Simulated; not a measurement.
## Structures of Si₃Au: which is lowest?

Plane-wave DFT with scalar-relativistic PAW potentials, cutoff 420 eV, Γ-centred meshes chosen by cell and gap, Gaussian smearing with energies taken to zero width. Every cell was relaxed (cell and atoms) in a run of its own, within the symmetry of its start. Functional: PBE.

Relaxed structures (starts from databases or built by putting these elements on another compound's sites):
A. R-3c, 8 atoms in the computed cell, a = 6.027 Å, c = 12.871 Å; sites (symmetry × multiplicity) Si .2 × 18, Au -3. × 6; start: built
B. Pm-3m, 4 atoms in the computed cell, a = 4.029 Å; sites (symmetry × multiplicity) Si 4/mm.m × 3, Au m-3m × 1; start: built
C. P6_3/mmc, 8 atoms in the computed cell, a = 5.757 Å, c = 4.547 Å; sites (symmetry × multiplicity) Si mm2 × 6, Au -6m2 × 2; start: built

Question: Rank them by energy. Could pressure change the order?

Answer:
```csv
structure,group,E − E(lowest) (meV/atom),V (Å³/atom),gap on mesh (eV)
A,R-3c,0.0,16.87,0.00
B,Pm-3m,206,16.35,0.00
C,P6_3/mmc,224,16.31,0.00
```

A is lowest, 206 meV/atom under B. B is denser by 0.53 Å³/atom, so pressure favours it: ΔE/ΔV, with ΔE in eV and 1 eV/Å³ = 160.2 GPa, gives about 63 GPa for equal enthalpy if both cells were rigid; at such pressures compression changes ΔV much, so this is a scale only. Other structures may lie lower than all of these, and vibrations aren't counted.

Spin-orbit coupling is left out, which matters for the bands of heavy elements.

Time and hardware: 3 timed runs behind this (PBE cell relaxation; inputs of 4 to 8 atoms) needed 11 s to 3.1 min of wall time each, on one thread of Arm Neoverse V2. Launch command: `dft run input.yaml --threads 1 --pin off --max-ram 2560MiB --backend cpu --events-out ev --progress --plain --runs-dir out`. The hosts were shared, so the times are rough. The program was a development build.
